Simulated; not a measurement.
Single run: CdBiBrO2

Launch command:

```bash
dft run input.yaml --threads 1 --pin off --max-ram 2560MiB --backend cpu --events-out ev --progress --plain --runs-dir out
```

input.yaml:

```yaml
crystal:
  lattice:
    - [7.837967, 0.0, 0.0]
    - [0.0, 4.276185, 0.0]
    - [-1.250988, 0.0, 6.132886]
  atoms:
    - { symbol: O, position: [0.864, 0.25, 0.513] }
    - { symbol: O, position: [0.136, 0.75, 0.487] }
    - { symbol: O, position: [0.4, 0.25, 0.555] }
    - { symbol: O, position: [0.6, 0.75, 0.445] }
    - { symbol: Br, position: [0.8182, 0.75, 0.036] }
    - { symbol: Br, position: [0.1818, 0.25, 0.964] }
    - { symbol: Cd, position: [0.9092, 0.75, 0.6637] }
    - { symbol: Cd, position: [0.0908, 0.25, 0.3363] }
    - { symbol: Bi, position: [0.5954, 0.25, 0.3101] }
    - { symbol: Bi, position: [0.4046, 0.75, 0.6899] }
  symmetry: { tolerance: 0.0003 }
kpoints:
  mp_grid: { grid: [3, 4, 3], shift: [0, 0, 0] }
magnetization:
  spin_polarized: false
scf:
  occupations: { method: fermi_dirac }
  mixing: { algorithm: anderson, beta: 0.9, ndim: 8 }
hamiltonian:
  pseudopotentials: { kind: paw }
  xc: pbesol
basis:
  ecutwfc: 420
output:
  forces: true
  stress: true
  eigenvalues: true
  write_density: true
  write_potential: true
  elf: true
  volumetric_format: npy
```

Origin of the cell: a known structure type with other elements, at an estimated volume, so it need not be a known compound.

The smearing width isn't typed, so it takes its default of 0.1 eV.

Output (shortened):

```
Pseudopotentials: kind: paw
Pseudopotential: O, paw, valence charge 6, recommended cutoff 420 eV (normal), O.paw
Pseudopotential: Br, paw, valence charge 7, recommended cutoff 420 eV (normal), Br.paw
Pseudopotential: Cd, paw, valence charge 20, recommended cutoff 420 eV (normal), Cd.paw
Pseudopotential: Bi, paw, valence charge 15, recommended cutoff 420 eV (normal), Bi.paw
Functional definition: PBEsol
  exchange = pbesol_x
  correlation = pbesol_c
Crystal: 10 atoms, lattice volume = 205.553 Å³
Basis set: ecut = 420 eV, 4027 PW (Γ), exchange–correlation on 108×60×90 points (8 copies of the dense FFT grid, shifted against one another)
Bands: 65, of which v1, the nominal top of the filled ones, is band 54 counted from 1 (53 counted from 0)
Symmetry: 4 space group operations
Space group: P21/m (ITA 11), of the structure as read, at distance tolerance 1.8e-3 Å
k-points: 15 of 36
[… 12 lines left out …]
Initial density: superposition of atomic densities (neutral atoms: chi_scale 0, normalization atom), corrected by the library's trained network
Functional: x = pbesol(κ = 0.804, μ = 0.123457), c = pbesol(β = 0.046)
SCF iter   1: F=—  HF=-48569.236501 eV  Δρ=1.19e-2  dr2=2.88e-1
SCF iter   2: F=—  HF=-48569.309728 eV  Δρ=1.84e-2  dr2=6.48e-1  defer=44  κ⁻¹=1.0e0(r=1)
SCF iter   3: F=—  HF=-48569.178524 eV  Δρ=1.26e-3  dr2=2.58e-3  defer=44  κ⁻¹=2.9e-2(r=2)
SCF iter   4: F=—  HF=-48569.178239 eV  Δρ=7.55e-4  dr2=1.10e-3  defer=41  κ⁻¹=4.4e-3(r=3)
SCF iter   5: F=—  HF=-48569.178112 eV  Δρ=3.33e-4  dr2=2.35e-4  defer=41  κ⁻¹=1.1e-3(r=4)
SCF iter   6: F=—  HF=-48569.178098 eV  Δρ=7.21e-5  dr2=8.96e-6  defer=41  κ⁻¹=5.7e-5(r=5)
SCF iter   7: F=—  HF=-48569.178252 eV  Δρ=1.81e-5  dr2=8.81e-7  defer=40  κ⁻¹=3.2e-6(r=6)
SCF iter   8: F=-48569.178253 eV  HF=-48569.178253 eV  Δρ=4.77e-6  dr2=7.15e-8
SCF 1 converged in 8 iterations: F = -48569.178253 eV  dr2 = 7.15e-8
SCF converged after 8 iterations
Stability not checked: this state was not tested for a lower state beside it, because the mixer in use, unlike msr1, does not test its closes by its own steps (another_mixer; see scf.mixing.algorithm and scf.lower_state_search)
Free energy (F): -48569.178253 eV
Harris-Foulkes:  -48569.178253 eV  (|F-HF|=6.84e-8)
Internal energy: -48569.178252 eV  (E = F + TS)
E sigma→0 (E₀):  -48569.178253 eV
Entropy (-TS):   -0.000002 eV (-0.000 meV/atom)
Fermi energy:    8.173845 eV
--- Per-component energies (eV) ---
  E_band       = -1252.199293
  E_kinetic    = 2565.924390
  E_local      = -14141.990911  (includes V_loc(G=0)·N_el)
  E_nonlocal   = 1542.962649
  E_hartree    = 5956.257775
  E_xc         = -1461.030410
  E_vxc        = -1305.303982  (∫ρ·V_xc dr)
  E_paw        = -34064.928009  (= ΣΔE_a)
  E_vpaw       = -1826.314773  (= ΣTr[D̂ρ^β])
  E_aug_tail   = 0.008648  (compensation charges beyond the density's cutoff)
  E_ewald      = -8967.571500
  E_core_change = 1.189116  (= ΣΔE_core)
  E_smearing   = -0.000002  (= −TS)
  Σ components = -48569.178253   (vs F -48569.178253, Δ=0.00e0)
--- Forces (eV/Å), atoms counted from 1 ---
  atom   1  O     -0.864312    -0.000000    -0.559651
  atom   2  O      0.864312     0.000000     0.559651
  atom   3  O      0.758492    -0.000000    -0.568831
  atom   4  O     -0.758492     0.000000     0.568831
  atom   5  Br    -0.458768     0.000000     0.241438
  atom   6  Br     0.458768    -0.000000    -0.241438
  atom   7  Cd     0.205826    -0.000000    -0.926686
  atom   8  Cd    -0.205826     0.000000     0.926686
  atom   9  Bi     0.487466     0.000000     1.436068
  atom  10  Bi    -0.487466    -0.000000    -1.436068
  max |Σ_I F_I| component: 2.22e-16 eV/Å
--- Stress (GPa, compression-positive) ---
       -6.914416      -0.000000      -0.613278
       -0.000000      -5.533529      -0.000000
       -0.613280      -0.000000      -2.791549
  P = ⅓ Tr σ = -5.0798 GPa (-50.798 kbar)
```

Caveats: no spin-orbit coupling, though heavy elements are present.

It ran for 16 s of wall time on 1 CPU thread(s) of a shared host, from the program's own first density.
